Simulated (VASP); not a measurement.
# AgI: screened Coulomb integrals of an active space by constrained RPA, by bond length

AgI, molecule in box, 2 atoms in the cell. PBE, constrained RPA for the effective Coulomb interaction; PAW potentials Ag_GW, I_GW (PBE set).

| Bond length | Empty bands asked for | Screened Coulomb integral, mean over all pairs of target states (eV) | Bare Coulomb integral, mean over all pairs (eV) | Time (s) |
|---|---|---|---|---|
| 2.290 Å, 0.90 times the bond of the free molecule (measured, or relaxed with PBE0-D4) | 198 | 5.97 | 7.59 | 71 |
| 2.417 Å, 0.95 times the bond of the free molecule (measured, or relaxed with PBE0-D4) | 200 | 5.93 | 7.58 | 68 |
| 2.545 Å, 1.00 times the bond of the free molecule (measured, or relaxed with PBE0-D4) | 203 | 5.89 | 7.59 | 65 |
| 2.672 Å, 1.05 times the bond of the free molecule (measured, or relaxed with PBE0-D4) | 205 | 5.85 | 7.60 | 74 |
| 2.799 Å, 1.10 times the bond of the free molecule (measured, or relaxed with PBE0-D4) | 208 | 5.81 | 7.62 | 70 |
| 3.054 Å, 1.20 times the bond of the free molecule (measured, or relaxed with PBE0-D4) | 212 | 5.70 | 7.63 | 93 |
| 3.308 Å, 1.30 times the bond of the free molecule (measured, or relaxed with PBE0-D4) | 217 | 5.59 | 7.64 | 87 |

Limits: bands 8 and 9 have equal energies, and equal levels are mixed arbitrarily, so single integrals with them aren't fixed.

## Input of the first row

INCAR.step1:
```
  ENCUT = 350
  PREC = Accurate
  ISMEAR = -1
  SIGMA = 0.02
  LASPH = T
  EDIFF = 1E-7
  GGA = PE
  ALGO = Normal
  NELM = 150
  LWAVE = T
  LCHARG = F
```

INCAR.step2, as INCAR.step1 but for:
```
- NELM = 150
+ NELM = 40
+ NELMIN = 12
+ NBANDS = 207
+ LOPTICS = T
```

INCAR.step3:
```
  ENCUT = 350
  PREC = Accurate
  ISMEAR = -1
  SIGMA = 0.02
  LASPH = T
  GGA = PE
  ALGO = CRPA
  NBANDS = 208
  ENCUTGW = 80
  PRECFOCK = Fast
  LOCALIZED_BASIS = BLOCH
  LWAVE = F
  LCHARG = F
  NCRPA_BANDS = 8 9 10
  NTARGET_STATES = 8 9 10
```

KPOINTS:
```
k-points
0
Gamma
  1 1 1
```

POSCAR:
```
AgI
1.0
    8.0000000000      0.0000000000      0.0000000000
    0.0000000000      8.0000000000      0.0000000000
    0.0000000000      0.0000000000     10.2900000000
Ag I
1 1
Direct
    0.5000000000      0.5000000000      0.3887192000
    0.5000000000      0.5000000000      0.6112808000
```

Commands (each step's output is kept before the next begins):
```
cat potpaw_PBE.64/Ag_GW/POTCAR potpaw_PBE.64/I_GW/POTCAR > POTCAR
cp INCAR.step1 INCAR
mpirun -np 4 vasp_std > vasp.out
cp INCAR.step2 INCAR
mpirun -np 4 vasp_std > vasp.out
cp INCAR.step3 INCAR
mpirun -np 4 vasp_std > vasp.out
```

VASP 6.6.1 took 71 s on 4 cores (AMD EPYC 7R43 (Zen 3)), a shared host.
